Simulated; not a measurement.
**What a change of settings does to a run on PtI$_{2}$**

The cell was built from the CdI2 type and relaxed in the same program, and has space group P-3m1; it needn't be a known or the stable phase.

First run: DFT, PBE, PAW with the program's default frozen-core files, scalar-relativistic.

Command: `dft run input.yaml --threads 1 --pin off --max-ram 3072MiB --backend cpu --events-out ev --progress --plain --runs-dir out` The run took about 53 s on 1 thread of a shared machine.

```yaml
crystal:
  lattice:
    - [4.1428487663, 0.0, 0.0]
    - [-2.0714243832, 3.5878122757, 0.0]
    - [0.0, 0.0, 6.0201411955]
  atoms:
    - { symbol: Pt, position: [0.0, 0.0, 0.0] }
    - { symbol: I, position: [0.3333333333, 0.6666666667, 0.2493401034] }
    - { symbol: I, position: [0.6666666667, 0.3333333333, 0.7506598966] }
kpoints:
  mp_grid: { grid: [10, 10, 6] }
  band_path:
    path:
      - [0.0, 0.0, 0.0]
      - [0.5, 0.0, 0.0]
      - [0.3333333333, 0.3333333333, 0.0]
      - [0.0, 0.0, 0.0]
      - [0.0, 0.0, 0.5]
      - [0.5, 0.0, 0.5]
      - [0.3333333333, 0.3333333333, 0.5]
      - [0.0, 0.0, 0.5]
      - [0.5, 0.0, 0.5]
    npoints: 8
scf:
  occupations: { method: fermi_dirac, width: 0.05 }
hamiltonian:
  xc: pbe
  pseudopotentials: { kind: paw }
output:
  forces: true
  stress: true
  eigenvalues: true
  efg: { contact_densities: true }
  populations: true
  bader: true
  dos: { projected: true, de: 0.2, e_range: [-14, 8] }
  write_density: true
  write_potential: true
  elf: true
  volumetric_format: npy
```

Result: converged; pressure 0.02 GPa; largest force 0.004 eV/Å; no gap on the k mesh; 8 SCF iterations.

Spin–orbit coupling is left out, though it moves levels of the heavy atoms by tenths of an eV or more.

The input is then changed:

```diff
@@ -8,4 +8,5 @@
     - { symbol: I, position: [0.3333333333, 0.6666666667, 0.2493401034] }
     - { symbol: I, position: [0.6666666667, 0.3333333333, 0.7506598966] }
+  symmetry: { detect: false }
 kpoints:
   mp_grid: { grid: [10, 10, 6] }
@@ -33,9 +34,5 @@
   efg: { contact_densities: true }
   populations: true
-  bader: true
-  dos: { projected: true, de: 0.2, e_range: [-14, 8] }
-  write_density: true
-  write_potential: true
-  elf: true
-  volumetric_format: npy
+basis:
+  ecutwfc: "450 eV"
```

Task: Predict the outcome of the changed run.

Result: It converged; pressure 0.01 GPa; largest force 0.003 eV/Å; no gap on the k mesh; 8 SCF iterations.
